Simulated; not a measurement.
Level of theory: DFT PBE, scalar-relativistic, plane waves, PAW. Settings: cutoff 420 eV, Γ-centred meshes spaced at most about 0.3 Å⁻¹, and about 0.25 Å⁻¹ or finer for metals (2π included), Gaussian smearing. No spin polarisation in the final relaxations.

Temperature and zero-point effects are left out.

Two relaxed structures of GaTe₃S:

A.

```cif
data_structure
_symmetry_space_group_name_H-M 'Pm-3m'
_symmetry_Int_Tables_number 221
_cell_length_a 5.3363
_cell_length_b 5.3363
_cell_length_c 5.3363
_cell_angle_alpha 90.000
_cell_angle_beta 90.000
_cell_angle_gamma 90.000
_cell_volume 151.95
loop_
_atom_site_label
_atom_site_type_symbol
_atom_site_symmetry_multiplicity
_atom_site_Wyckoff_symbol
_atom_site_fract_x
_atom_site_fract_y
_atom_site_fract_z
_atom_site_occupancy
Ga1 Ga 1 a 0.00000 0.00000 0.00000 1
Te1 Te 3 c 0.00000 0.50000 0.50000 1
S1 S 1 b 0.50000 0.50000 0.50000 1
```

B.

```cif
data_structure
_symmetry_space_group_name_H-M 'P4mm'
_symmetry_Int_Tables_number 99
_cell_length_a 5.3371
_cell_length_b 5.3371
_cell_length_c 6.0116
_cell_angle_alpha 90.000
_cell_angle_beta 90.000
_cell_angle_gamma 90.000
_cell_volume 171.24
loop_
_atom_site_label
_atom_site_type_symbol
_atom_site_symmetry_multiplicity
_atom_site_Wyckoff_symbol
_atom_site_fract_x
_atom_site_fract_y
_atom_site_fract_z
_atom_site_occupancy
Ga1 Ga 1 a 0.00000 0.00000 0.95357 1
Te1 Te 2 c 0.50000 0.00000 0.75538 1
Te2 Te 1 a 0.00000 0.00000 0.38939 1
S1 S 1 b 0.50000 0.50000 0.83627 1
```

Question: Which form is favoured at zero pressure, and by what margin per atom?

Answer: B is lower, by 227 meV/atom. A has the antiperovskite type, space group Pm-3m (No. 221), 30.4 Å³/atom and no gap on its mesh; B has space group P4mm (No. 99), 34.2 Å³/atom and no gap. Counting Ga or Te atoms around S (for each partner element, those within 1.25 times its shortest distance or 1.15 times the sum of covalent radii, where it is the nearest in units of that sum or under 1.3), A has S 6 and B has S 4. The lower one is the more open, so pressure narrows the difference. Even the lower one lies +0.14 eV/atom against the reference forms of the elements (uncorrected), so neither is stable at this level. In A, Ga has 12 Te at 3.77 Å (long against covalent radii, as for large ions); Te has 2 S at 2.67 Å, 4 Ga at 3.77 Å and 8 Te at 3.77 Å; S has 6 Te at 2.67 Å. In B, Ga is surrounded by 1 Te at 2.62 Å and 4 Te at 2.92 Å; Te on a site of symmetry 2mm is surrounded by 2 S at 2.71 Å and 2 Ga at 2.92 Å; around S lie 4 Te at 2.71 Å; 1 more site not described. Both come from invented guesses.

These runs have no spin–orbit coupling, which can matter for Te. In Pm-3m, P4mm an odd number of electrons in the primitive cell allows no gap without spin; a larger cell or a magnetic state could open one. A magnetic state wasn't ruled out in cells without spin, among them Pm-3m, P4mm. Cells relaxed within their symmetry can be saddle points.

Time and hardware: of two of the runs behind this (PBE cell relaxation; inputs of 5 atoms), the shorter took 92 s of wall time and the longer 11 min, on one thread of Intel Xeon at 2.5 GHz (Skylake/Cascade Lake). Launch command: `dft run input.yaml --threads 1 --pin off --max-ram 2560MiB --backend cpu --events-out ev --progress --plain --runs-dir out`. The hosts were shared, so the times are rough. The program was a development build.
